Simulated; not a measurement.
Computed with DFT PBE, scalar-relativistic, plane waves, PAW. All cells share a 420 eV cutoff and Γ-centred k meshes spaced at most about 0.3 Å⁻¹ (about 0.25 or finer for metals, 2π included). No spin polarisation.

Temperature and zero-point effects are left out.

Two forms of ZnSe₄ were relaxed alike.

A.

```yaml
crystal:
  lattice:
    - [4.04692, 0.00000, 0.00000]
    - [0.00000, 3.94410, 0.00000]
    - [-1.50435, 0.00000, 18.26824]
  atoms:
    - { symbol: Zn, position: [0.75047, 0.25000, 0.00112] }
    - { symbol: Zn, position: [0.24953, 0.75000, 0.99888] }
    - { symbol: Se, position: [0.35671, 0.25000, 0.52016] }
    - { symbol: Se, position: [0.64329, 0.75000, 0.47984] }
    - { symbol: Se, position: [0.24943, 0.75000, 0.67652] }
    - { symbol: Se, position: [0.95743, 0.25000, 0.71440] }
    - { symbol: Se, position: [0.75057, 0.25000, 0.32348] }
    - { symbol: Se, position: [0.04257, 0.75000, 0.28560] }
    - { symbol: Se, position: [0.71874, 0.75000, 0.91593] }
    - { symbol: Se, position: [0.28126, 0.25000, 0.08407] }
```

B.

```yaml
crystal:
  lattice:
    - [3.38187, -2.42424, 0.00000]
    - [3.38187, 2.42424, 0.00000]
    - [-2.43458, 0.00000, 7.93388]
  atoms:
    - { symbol: Zn, position: [0.98679, 0.01321, 0.00000] }
    - { symbol: Se, position: [0.64923, 0.67428, 0.59661] }
    - { symbol: Se, position: [0.32572, 0.35077, 0.40339] }
    - { symbol: Se, position: [0.59478, 0.94453, 0.16788] }
    - { symbol: Se, position: [0.05547, 0.40522, 0.83212] }
```

Question: Which form is favoured at zero pressure, and by what margin per atom?

Answer: B is lower, by 15 meV/atom. A has space group P2_1/m (No. 11), 29.2 Å³/atom and no gap on its mesh; B has space group C2 (No. 5), 26.0 Å³/atom and a gap of 0.77 eV. Counting Se atoms around Zn (those within 1.25 times the shortest such distance or 1.15 times the sum of covalent radii), A and B both have Zn 4. A holds Se–Se chains (shortest 2.43 Å); B holds Se–Se units of three or more atoms (shortest 2.30 Å). Both come from invented guesses.

The k mesh leaves some 4 meV/atom of noise in the energy of each metallic cell. No dispersion correction is applied, so the spacing and binding between layers, chains or molecules are poorly described (P2_1/m), and this can change margins and order among such cells. Kohn–Sham gaps at this level usually fall short of measured ones. Cells relaxed within their symmetry can be saddle points.
